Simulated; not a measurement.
## Is this BeH2 structure stable?

The structure comes from a generated guess, relaxed at this level; another structure or a mixture of phases may lie lower.

Method: DFT PBE, scalar-relativistic, plane waves, PAW. Plane waves to 420 eV, a 6×4×4 mesh through Γ for the 24-atom cell and 0.02 eV Gaussian smearing; no spin polarisation.

```
Be H
1.0
     4.04571    0.00000    0.00000
     0.00000    6.97789    0.00000
     0.00000    0.00000    7.39117
Be H
8 16
Direct
  0.13972 0.56051 0.16658
  0.13972 0.93949 0.66658
  0.63972 0.06051 0.83342
  0.36028 0.93949 0.16658
  0.86028 0.06051 0.33342
  0.86028 0.43949 0.83342
  0.63972 0.43949 0.33342
  0.36028 0.56051 0.66658
  0.25000 0.75000 0.13151
  0.00000 0.50000 0.00000
  0.90514 0.57216 0.30989
  0.40514 0.42784 0.19011
  0.90514 0.92784 0.80989
  0.40514 0.07216 0.69011
  0.00000 0.00000 0.50000
  0.25000 0.75000 0.63151
  0.50000 0.00000 0.00000
  0.75000 0.25000 0.86849
  0.09486 0.07216 0.19011
  0.59486 0.92784 0.30989
  0.75000 0.25000 0.36849
  0.59486 0.57216 0.80989
  0.09486 0.42784 0.69011
  0.50000 0.50000 0.50000
```

The zero of energy is the elements' standard structures at the same level (H₂ as a molecule); no fitted shifts are applied.

Question: These tests were run: energy against the elements; phonons on a 2×1×1 q mesh. What do they show?

Answer:

| test | result |
| --- | --- |
| energy against the elements | −0.023 eV/atom |
| phonons on a 2×1×1 q mesh | imaginary modes down to 83i cm⁻¹ |

It fails one test: phonons on a 2×1×1 q mesh. So it isn't even a local minimum. Undecided within the accuracy: energy against the elements.

With hydrogen, zero-point motion can shift formation energies by some tens of meV/atom. The run for the phonons used a 6×4×4 k mesh. Another cell of BeH2 relaxed alike, in Cc, lies 41 meV/atom lower, so this cell isn't the stable form at this level.

Wall times, where recorded: PBE single point (24 atoms), 12 s; PBE cell relaxation (3 runs, 18 to 24 atoms), 60 s to 3 min each; PBE phonon run, 15 min. They ran on one thread of Arm Neoverse V1 or Arm Neoverse V2. Launch command: `dft run input.yaml --threads 1 --pin off --max-ram 2560MiB --backend cpu --events-out ev --progress --plain --runs-dir out`. This isn't a like-for-like benchmark. The hosts were shared, and the program was a development build.
